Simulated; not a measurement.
# Calculated O-17 NMR of the central transition for WO₃ under strain

Cell: a diffraction structure from the COD, relaxed with PBE at fixed cell and then changed (z compressed by 1 %, ions relaxed).

```yaml
crystal:
  lattice:
    - [7.29800, 0.00000, 0.00000]
    - [-3.64900, 6.32025, 0.00000]
    - [0.00000, 0.00000, 3.86001]
  atoms:
    - { symbol: W, position: [0.50000, 0.00000, 0.00000] }
    - { symbol: W, position: [0.50000, 0.50000, 0.00000] }
    - { symbol: W, position: [0.00000, 0.50000, 0.00000] }
    - { symbol: O, position: [0.50000, 0.00000, 0.50000] }
    - { symbol: O, position: [0.50000, 0.50000, 0.50000] }
    - { symbol: O, position: [0.00000, 0.50000, 0.50000] }
    - { symbol: O, position: [0.21157, 0.42314, 0.00000] }
    - { symbol: O, position: [0.78843, 0.21157, 0.00000] }
    - { symbol: O, position: [0.57686, 0.78843, 0.00000] }
    - { symbol: O, position: [0.78843, 0.57686, 0.00000] }
    - { symbol: O, position: [0.21157, 0.78843, 0.00000] }
    - { symbol: O, position: [0.42314, 0.21157, 0.00000] }
```

Sites (sets of like atoms) are named by element and the number of their first atom in this list.

Computed with an electronic-structure code: DFT, PBE, plane waves and PAW, scalar-relativistic, 420 eV cutoff, Γ-centred 5×5×8 k-points, Fermi–Dirac smearing 0.02 eV.

O-17 has I = 5/2 and Q = -25.58 mb (Pyykkö 2018); at 35.2 T its Larmor frequency is ν₀ = 203.3 MHz. Only the quadrupole interaction is simulated: positions count from each site's isotropic chemical shift, and J coupling is left out, as are shift anisotropy and dipolar coupling, which fast spinning averages.

Task: What does the O-17 spectrum (fast magic-angle spinning) show for each site?

Result: 

```csv
site,first shell,C_Q (MHz),η,P_Q (MHz),δ_QIS (ppm),breadth (kHz)
O4,"2 W at 1.93 Å, angle 180°",-2.42,0.02,2.42,-0.851,0.373
O7,"2 W at 1.89 Å, angle 150°",-1.27,0.25,1.28,-0.239,0.111
```

δ_QIS = −(ν_Q²/30ν₀²)[I(I+1) − 3/4](1 + η²/3) × 10⁶ ppm with ν_Q = 3|C_Q|/[2I(2I−1)]; it falls as 1/B₀² in ppm, and the breadth as 1/B₀ in kHz.

At O4 V_zz points along the line of its two bonds (within 1°). At O7 V_zz runs parallel to the line that joins its two neighbours (within 1°).

Without spin–orbit coupling the gradients at and beside W can be off by some per cent, at some sites by more. At this changed cell the PBE pressure is 5 GPa.

The relaxation (2 steps) took 7.4 s of wall time (25 s of CPU time) and 0.68 GiB at its peak, on 4 threads of Arm Neoverse V2 (aarch64; 8 cores open to the job, memory cap 8.0 GiB, no GPU), a shared host with a load of 0.6 a core.
